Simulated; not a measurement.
## From a trial cell to the properties of AuCu3-type ScPd3

**The experiment.** The Crystallography Open Database holds a cell as deposited of cubic ScPd3 (space group Pm-3m), temperature not stated (1980): a = 3.982 Å, 15.79 Å³/atom.

Computed with an electronic-structure code (plane waves, PAW, 420 eV cutoff): PBE, scalar-relativistic, no spin polarisation, 8×8×8 k-mesh, Gaussian smearing of 0.05 eV; PAW files: the program's generated set soft_2.

The start was a prototype's sites filled with these elements; the Crystallography Open Database holds the compound in this structure.

Starting cell, 0 % over the database's volume:

```
Sc Pd
1.0
     3.98219    0.00000    0.00000
     0.00000    3.98219    0.00000
     0.00000    0.00000    3.98219
Sc Pd
1 3
Direct
  0.00000 0.00000 0.00000
  0.00000 0.50000 0.50000
  0.50000 0.50000 0.00000
  0.50000 0.00000 0.50000
```

The runs in order:

```csv
run,level,k-mesh,kind,V (Å³/atom),P (GPa),E − E(final) (meV/atom),gap on the mesh (eV)
1,PBE,8×8×8,fixed cell,15.79,2.8,2.4,metal
2,PBE,8×8×8,fixed cell,16.08,0.0,0.0,metal
```

The final structure (symmetry read at 0.01 Å). The structure is cubic, space group Pm-3m (No. 221). The conventional cell has a = 4.007 Å, b = 4.007 Å, c = 4.007 Å, α = 90.00°, β = 90.00°, γ = 90.00°. Around Sc (site symmetry m-3m) lie 12 Pd at 2.83 Å. Pd (site symmetry 4/mmm) has 4 Sc at 2.83 Å and 8 Pd at 2.83 Å as nearest neighbours. (Shells end 15 % past the nearest neighbour.)

- At the final geometry the gap, band path included, is zero (metallic).
- The equation of state gives B0 = 146 GPa and B0′ = 5.1.
- Against the elements' standard states, run alike and uncorrected, the formation energy is -0.85 eV/atom.

**Why it comes out so.**

The calculation's cell holds 65 valence electrons, an odd number. Without magnetic order each band takes two, so one stays part-filled and the crystal must be a metal. (Only strong correlation, outside this picture, could make a Mott insulator of it.)

**Comparison.** The computed cell (4.007 Å, 16.08 Å³/atom) differs from the database's by +1.9 % in volume, about +0.6 % in length. PBE usually overestimates volumes by a few per cent.

Timing: 10 of the runs behind this (PBE single point; inputs of 4 atoms) needed 2 to 18 s of wall time each (median 2 s), on 2 threads of Arm Neoverse V1. Launch command: `dft run input.yaml --threads 2 --pin off --max-ram 2662MiB --backend cpu --events-out ev --progress --plain --runs-dir out`. The hosts were shared with other jobs. The program was a development build.
